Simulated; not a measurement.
Si₂N₂O at a changed volume: 17O NMR of the central transition

Cell: a diffraction structure from the COD, relaxed with PBE at fixed cell and then changed (volume scaled by 0.96, ions relaxed).

Space group Cmc2_1 (No. 36); a = 8.7491, b = 5.4188, c = 4.7835 Å.

```csv
site,Wyckoff,site symmetry,x,y,z
Si,8b,1,0.1738,0.8431,0.7234
N,8b,1,0.2067,0.8723,0.3716
O,4a,m..,0.5000,0.2554,0.7940
```

One atom of each set is listed; the run and its k-mesh use a cell of 10 atoms with edges of 5.15, 5.15, 4.78 Å.

Computed with an electronic-structure code: DFT, PBE, plane waves and PAW, scalar-relativistic, 420 eV cutoff, Γ-centred 7×7×6 k-points, Fermi–Dirac smearing 0.02 eV.

17O has I = 5/2 and Q = -25.58 mb (Pyykkö 2018); at 16.4 T its Larmor frequency is ν₀ = 94.7 MHz. Only the quadrupole interaction is simulated: positions count from each site's isotropic chemical shift, and J coupling is left out, as are shift anisotropy and dipolar coupling, which fast spinning averages.

Q: Simulate the second-order pattern (fast magic-angle spinning, Gaussian broadening 0.1 kHz) of site O (2 Si at 1.63 Å, angle 138°).

A: The calculation gives C_Q = -4.99 MHz and η = 0.19, so ν_Q = 0.748 MHz and the centre of gravity lies at -16.8 ppm (-1.59 kHz).

```tsv
offset (kHz)	height
-4.117	0
-3.945	4
-3.774	7
-3.602	8
-3.430	8
-3.259	8
-3.087	9
-2.915	9
-2.744	18
-2.572	51
-2.400	78
-2.229	84
-2.057	62
-1.886	56
-1.714	54
-1.542	54
-1.371	56
-1.199	61
-1.027	70
-0.856	100
-0.684	88
-0.512	66
-0.341	22
-0.169	0
```

At O V_zz runs parallel to the line that joins its two neighbours (within 1°).

At this changed cell the PBE pressure is 8 GPa.

The relaxation (6 steps) took 24 s of wall time (87 s of CPU time) and 0.61 GiB at its peak, on 4 threads of Intel Xeon Platinum 8488C (Sapphire Rapids) (x86_64; 16 cores open to the job, memory cap 8.0 GiB, no GPU), a shared host with a load of 0.4 a core.
